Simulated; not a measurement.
All numbers below come from DFT PBE, scalar-relativistic, plane waves, PAW. Settings: cutoff 420 eV, Γ-centred meshes spaced at most about 0.3 Å⁻¹, and about 0.25 Å⁻¹ or finer for metals (2π included), Gaussian smearing. No spin polarisation.

Temperature and zero-point effects are left out.

Two relaxed structures of WCl2F2:

1. Space group I4/mmm (No. 139), tetragonal, a = 3.325 Å, c = 16.488 Å. Around W lie 2 Cl at 2.28 Å and 8 F at 2.58 Å; around Cl lie 1 W at 2.28 Å and 4 F at 2.65 Å; F has 1 F at 2.10 Å, 4 W at 2.58 Å and 4 Cl at 2.65 Å.

2. Space group I4/mmm (No. 139), tetragonal, a = 5.360 Å, c = 6.062 Å. Around W lie 2 F at 1.83 Å and 8 Cl at 3.08 Å; around Cl lie 4 F at 2.70 Å, 2 Cl at 3.03 Å and 4 W at 3.08 Å; F is surrounded by 1 W at 1.83 Å, 1 F at 2.41 Å and 4 Cl at 2.70 Å.

**Question.** Which form is favoured at zero pressure, and by what margin per atom?

**Answer.** Cell 2 is lower, by 134 meV/atom. Cell 1 has space group I4/mmm (No. 139), 18.2 Å³/atom and no gap on its mesh; cell 2 has space group I4/mmm (No. 139), 17.4 Å³/atom and no gap. Both come from invented guesses.

No dispersion correction is applied, so the spacing and binding between layers, chains or molecules are poorly described (I4/mmm at 18.2 Å³/atom), and this can change margins and order among such cells. Spin–orbit coupling, which can matter for W, is left out. A magnetic state wasn't ruled out in cells without spin, among them I4/mmm at 18.2 Å³/atom, I4/mmm at 17.4 Å³/atom. Cells relaxed within their symmetry can be saddle points.
